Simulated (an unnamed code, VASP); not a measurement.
# Ga12N11 (V_N) in two plane-wave programs

Aim: how closely do two programs agree when they are given the same cell, functional and k mesh? The cell is taken from a series of runs on this material, whose earlier steps may have relaxed, scaled, displaced or heated it; both programs get it as it stands.

Calculated with the unnamed code; plane waves, with VASP 6.6.1 beside it; r2SCAN.

**1. Set-up**

The cell holds 23 atoms: 12 Ga and 11 N. Its edges and angles: a = 6.361 Å, b = 6.361 Å, c = 9.542 Å, α = 60.0°, β = 60.0°, γ = 60.0°. It derives from GaN (GaN (F-43m)). Nearest the centre at fractional (0.625, 0.625, 0.417): Ga12 at 1.87 Å, Ga8 at 1.90 Å, Ga11 at 1.92 Å, Ga5 at 1.93 Å, N23 at 3.13 Å, N22 at 3.15 Å, N14 at 3.17 Å, N20 at 3.17 Å.

Structure file:

```cif
data_structure
_symmetry_space_group_name_H-M 'P 1'
_symmetry_Int_Tables_number 1
_cell_length_a 6.3614
_cell_length_b 6.3614
_cell_length_c 9.5421
_cell_angle_alpha 60.000
_cell_angle_beta 60.000
_cell_angle_gamma 60.000
_cell_volume 273.05
loop_
_atom_site_label
_atom_site_type_symbol
_atom_site_fract_x
_atom_site_fract_y
_atom_site_fract_z
_atom_site_occupancy
Ga1 Ga 0.00350 0.99872 0.99896 1
Ga2 Ga 0.00417 0.99926 0.33135 1
Ga3 Ga 0.00243 0.99789 0.66557 1
Ga4 Ga 0.00367 0.49816 0.99926 1
Ga5 Ga 0.99570 0.50089 0.33333 1
Ga6 Ga 0.00044 0.49699 0.66584 1
Ga7 Ga 0.50322 0.99885 0.99939 1
Ga8 Ga 0.50552 0.99131 0.33361 1
Ga9 Ga 0.50170 0.99596 0.66611 1
Ga10 Ga 0.50257 0.49782 0.99960 1
Ga11 Ga 0.50154 0.49686 0.33841 1
Ga12 Ga 0.50202 0.49797 0.65690 1
N13 N 0.12876 0.12379 0.08183 1
N14 N 0.12874 0.12393 0.41529 1
N15 N 0.12707 0.12243 0.74917 1
N16 N 0.12833 0.62393 0.08209 1
N17 N 0.12645 0.62457 0.41586 1
N18 N 0.12394 0.62342 0.74900 1
N19 N 0.62864 0.12365 0.08234 1
N20 N 0.62957 0.12166 0.41612 1
N21 N 0.62797 0.11978 0.74917 1
N22 N 0.62735 0.62244 0.08639 1
N23 N 0.62522 0.62078 0.74624 1
```

**2. The unnamed code: single point, r2SCAN, pair 1**

The unnamed code runs on its PAW soft_1 files.

With cell and atoms fixed, the geometry can't cause a difference; cores, projectors, grids and the points listed under the comparison can.

input.yaml

```yaml
crystal:
  checkpoint: "../q0_M1.relax.run"
  host: checkpoint
basis:
  ecutwfc: 500
  xc_grid: 2
hamiltonian:
  xc: r2scan
  pseudopotentials: { kind: paw, paw: { folder: soft_1 } }
kpoints:
  mp_grid: { grid: [2, 2, 2], shift: [0.5, 0.5, 0.5] }
magnetization:
  spin_polarized: true
  initial_magnetization: 1
  spin_locking: { lock_magnetization: hard }
scf:
  occupations: { method: fixed }
  max_iter: 100
output:
  forces: true
  eigenvalues: true
  charged_corrections:
    epsilon: 6.0
    static_epsilon: 10.56
    defect_position: [0.625, 0.625, 0.416667]
  eigenstates: { localisation: true }
  populations: true
  efg: {}
  band_densities: [{ bands: [v1, v1] }, { bands: [c1, c1] }]
  write_density: true
  write_potential: true
  volumetric_format: npy
checkpoint:
  read: "../q0_M1.relax.run"
  write: "../q0_M1.point.run"
  compress: false
  write_wavefunctions: false
  write_every: 100000
```

Command:

```sh
dft run input.yaml --threads 4 --pin off --max-ram 7536MiB --backend cpu --events-out ev --progress --plain --runs-dir out
```

Numbers of over 12 decimals in the logs are rounded to 6 here.

Log:

```text
Warning: This run holds its total moment fixed (magnetization.spin_locking.lock_magnetization: hard) and mixes its density by anderson or broyden (scf.mixing.algorithm, typed or taken by auto). Slabs with a fixed moment have converged under broyden above another state at the same moment, at the default mixing steps and at smaller ones, and under scf.lower_state_search: standard, light or off a state that such a mixer [...]
crystal.checkpoint: the structure is that of <dir>, a `relax` run, at its step 5: its result, under r2scan at a charge of 0 e; 23 atoms read, 0 with a starting moment; crystal.structure_sha256 for this input is
Engine: dft, aarch64-unknown-linux-gnu
Pseudopotentials: kind: paw
Pseudopotential: Ga, paw, valence charge 13, recommended cutoff 500 eV (meta_gga), soft_1/Ga.paw
Pseudopotential: N, paw, valence charge 5, recommended cutoff 500 eV (meta_gga), soft_1/N.paw
Functional definition: r2SCAN
  parameter k0 = 0.174
  parameter k1 = 0.065
  parameter a1 = 4.9479
  exchange = r2scan_x(k0 = k0, k1 = k1, a1 = a1)
  correlation = r2scan_c
Crystal: 23 atoms, lattice volume = 273.046 Å³
Basis set: ecut = 500 eV, 6939 PW (Γ), exchange–correlation on 96×96×144 points (8 copies of the dense FFT grid, shifted against one another)
Bands: 129, of which v1, the nominal top of the filled ones, is band 106 counted from 1 (105 counted from 0)
Symmetry: 1 space group operations
Space group: P1 (ITA 1), of the structure as read, at distance tolerance 6.5e-5 Å
Magnetic group: BNS 1.1 (UNI 1), of the structure as read, at distance tolerance 6.5e-5 Å
k-points: 4 of 8 (time reversal used)
Non-local potential: Ga, projectors of the file, l = 0: 2, l = 1: 2, l = 2: 3, l = 3: 1
Non-local potential: N, projectors of the file, l = 0: 2, l = 1: 2, l = 2: 1
PAW form: soft (Blöchl's): semilocal exchange-correlation on the pseudo side does not see the compensation charge
PAW frozen core: Ga, regenerated for the run's functional (the file was generated under x = pbe(κ = 0.804, μ = 0.219515), c = pbe(β = 0.066725))
PAW frozen core: N, regenerated for the run's functional (the file was generated under x = pbe(κ = 0.804, μ = 0.219515), c = pbe(β = 0.066725))
PAW one-centre angular grid: Ga, 590 points (default); XC on 160 Gauss nodes
PAW one-centre angular grid: N, 302 points (default); XC on 160 Gauss nodes
Initial density: read from a saved state, or passed on in memory by an earlier SCF of this step, an earlier step, the calling program or the single point that the run made first
Stability of the state it starts from, as read at its close in the collinear treatment: not read, because the mixer in use, unlike msr1, does not test its closes by its own steps (another_mixer); its run was given moments
Starting moments: Σ|m| = 1 μB on 23 of 23 sites; this step starts from the density that it was given
Initial wavefunctions: those read from a saved state, or passed on in memory by an earlier step or the calling program
Functional: x = r2scan, c = r2scan; τ floored in thin density (d = 2e-4 eV/Å³)
SCF iter   1: F=—  HF=-49727.697087 eV  |F-HF|=—  |Δ(HF+E_count)|=         —  Δρ=6.06e-7 (↑6.06e-7 ↓5.81e-7)  dr2=3.46e-9  dr2_τ=1.23e-11  dr2_m=1.23e-11  M=1.000 μB ∫|m|=1.124 μB  β_m=1.20  ethr=5.21e-12  ⟨swp⟩=3.5  Hψ=2590  notcnv=0
preconditioner: auto → Resta (q_TF=auto, 2.614 Å⁻¹)  ε∞=4.6  [insulator: Δε(μ)=0.380 eV  Ē_g=17.223 eV  n_scr=84 (ndim 8)  ℏωp=32.6 eV  f_vac=0.001  ε∞_Penn≈4.6]
spin=Collinear: Resta preconditioning applied to the charge; magnetization (m = ρ↑ − ρ↓) channel mixes plain (no charge-response kernel on spin).
SCF iter   2: F=-49727.697087 eV  HF=-49727.697087 eV  |F-HF|=5.82e-11  |Δ(HF+E_count)|=  1.53e-10  Δρ=4.46e-7 (↑4.43e-7 ↓4.46e-7)  dr2=1.93e-9  dr2_τ=6.51e-12  dr2_m=1.70e-12  M=1.000 μB ∫|m|=1.124 μB  ethr=1.64e-12  ⟨swp⟩=5.2  Hψ=3874  notcnv=0
SCF 1 converged in 2 iterations: F = -49727.697087 eV  dr2 = 1.93e-9
  greatest PAW one-centre occupation: 0.994 electrons in one spin orbital (limit 2), on the Ga atom at site 0 (counted from 0), in its partial waves of l = 2
this state was not tested for a lower state beside it, because the mixer in use, unlike msr1, does not test its closes by its own steps (another_mixer; see scf.mixing.algorithm and scf.lower_state_search)
SCF converged after 2 iterations
Magnetization: 1.0000 μB (106.0000 up, 105.0000 down)
Absolute magnetization: 1.0934 μB (∫|ρ↑−ρ↓|, with the PAW one-centre terms)
[...]
atom  11  Ga V_zz =    -0.472965   η = 0.2382   by run symmetry: allowed
            electrostatic potential = -4134.969368 V   contact ρ = 191345.322572 e/Å³   contact ρ_s (e/Å³): all electrons -0.038668, valence -0.037702
  atom  12  N  V_zz =    +0.853425   η = 0.6286   by run symmetry: allowed
            electrostatic potential = -517.567136 V   contact ρ = 1412.861416 e/Å³   contact ρ_s (e/Å³): all electrons +0.513435, valence +0.521754
  atom  13  Ga V_zz =    +0.559573   η = 0.7550   by run symmetry: allowed
            electrostatic potential = -4134.921314 V   contact ρ = 191345.581145 e/Å³   contact ρ_s (e/Å³): all electrons +0.327937, valence +0.321993
  atom  14  N  V_zz =    +0.853394   η = 0.5601   by run symmetry: allowed
            electrostatic potential = -517.527281 V   contact ρ = 1412.816218 e/Å³   contact ρ_s (e/Å³): all electrons +0.474389, valence +0.482590
  atom  15  Ga V_zz =    +6.225428   η = 0.2821   by run symmetry: allowed
            electrostatic potential = -4134.746304 V   contact ρ = 191358.023882 e/Å³   contact ρ_s (e/Å³): all electrons +8.934783, valence +8.768914
  atom  16  N  V_zz =    +1.859098   η = 0.1689   by run symmetry: allowed
            electrostatic potential = -517.477291 V   contact ρ = 1413.039513 e/Å³   contact ρ_s (e/Å³): all electrons +0.667041, valence +0.702565
  atom  17  Ga V_zz =    -0.453526   η = 0.4372   by run symmetry: allowed
            electrostatic potential = -4134.968377 V   contact ρ = 191345.326236 e/Å³   contact ρ_s (e/Å³): all electrons -0.038460, valence -0.037489
  atom  18  N  V_zz =    +0.864354   η = 0.6260   by run symmetry: allowed
            electrostatic potential = -517.564985 V   contact ρ = 1412.860058 e/Å³   contact ρ_s (e/Å³): all electrons +0.509462, valence +0.517314
  atom  19  Ga V_zz =    -1.254543   η = 0.5923   by run symmetry: allowed
            electrostatic potential = -4134.824468 V   contact ρ = 191346.984573 e/Å³   contact ρ_s (e/Å³): all electrons +1.364061, valence +1.341520
  atom  20  N  V_zz =    +1.470319   η = 0.1832   by run symmetry: allowed
            electrostatic potential = -517.412371 V   contact ρ = 1412.947642 e/Å³   contact ρ_s (e/Å³): all electrons +0.312718, valence +0.306120
  atom  21  Ga V_zz =    +9.536573   η = 0.0593   by run symmetry: allowed
            electrostatic potential = -4134.479167 V   contact ρ = 191354.090243 e/Å³   contact ρ_s (e/Å³): all electrons +2.533673, valence +2.503803
  atom  22  Ga V_zz =    +6.996561   η = 0.2350   by run symmetry: allowed
            electrostatic potential = -4134.662695 V   contact ρ = 191355.096569 e/Å³   contact ρ_s (e/Å³): all electrons +5.529863, valence +5.433867
  atom  23  N  V_zz =    +1.435188   η = 0.0493   by run symmetry: allowed
            electrostatic potential = -517.496169 V   contact ρ = 1412.891812 e/Å³   contact ρ_s (e/Å³): all electrons +0.345116, valence +0.365195
--- Band table (eV; the first three rows and the last of 8) ---
  k-point 0 ↑: bands = [... 102 lower, 8.2535, 8.6901, 8.7335, 11.7406, 12.6207, 12.8403, 13.0875, 13.5966, ... 19 higher]
  k-point 1 ↑: bands = [... 102 lower, 8.2873, 8.5453, 8.7485, 11.5931, 12.2191, 13.0279, 13.6764, 13.7303, ... 19 higher]
  k-point 2 ↑: bands = [... 102 lower, 8.1769, 8.4250, 8.8846, 11.2664, 12.1204, 12.3174, 14.2202, 14.5333, ... 19 higher]
  k-point 3 ↓: bands = [... 102 lower, 8.2260, 8.4640, 9.0623, 11.9344, 12.5269, 12.6733, 14.3053, 14.6257, ... 19 higher]
--- Löwdin populations: 23 sites ---
  site symbol       q [e]    m [muB]
     0     Ga     12.1657     0.0038
     1      N      5.8075     0.0075
     2     Ga     12.1675     0.0100
     3      N      5.7807     0.0090
     4     Ga     12.1646     0.0060
     5      N      5.8070     0.0076
     6     Ga     12.1683     0.0074
     7      N      5.7927     0.0258
     8     Ga     12.4211     0.2202
     9      N      5.7824     0.0542
    10     Ga     12.1684     0.0032
    11      N      5.7948     0.0303
    12     Ga     12.1683     0.0074
    13      N      5.7927     0.0252
    14     Ga     12.4199     0.2184
    15      N      5.7824     0.0544
    16     Ga     12.1684     0.0032
    17      N      5.7947     0.0298
    18     Ga     12.1740     0.0159
    19      N      5.7874     0.0094
    20     Ga     12.3547     0.0530
    21     Ga     12.3971     0.1509
    22      N      5.7882     0.0287
  spilling = 0.001667 (of n_electrons = 211.000000)
--- Band densities, each state counted as filled ---
  window                                       electrons  max residual (eV)  cut levels
  bands: [v1, v1]                    1.000000 + 1.000000             1.7e-5           0
  bands: [c1, c1]                    1.000000 + 1.000000             1.3e-5           0
```

The job ended after 17 s (4 threads of Arm Neoverse V2, shared host; peak memory 1.3 GiB).

(Part 1 of 3 ends here.)

[Lines on the potential files, build, host, timing and source positions are cut from VASP's logs without a mark.]

[Logs are printed without paths, hosts, clocks, repeated set-up lines and the standing remarks that a program may print on its own settings, such as how far it seeks lower states.]

[Hosts, paths, dates, database ids (printed as entryN), source tags and the programs' standing remarks are cut or masked in the printed files.]

[VASP runs that did not converge can be left out without a line of their own.]
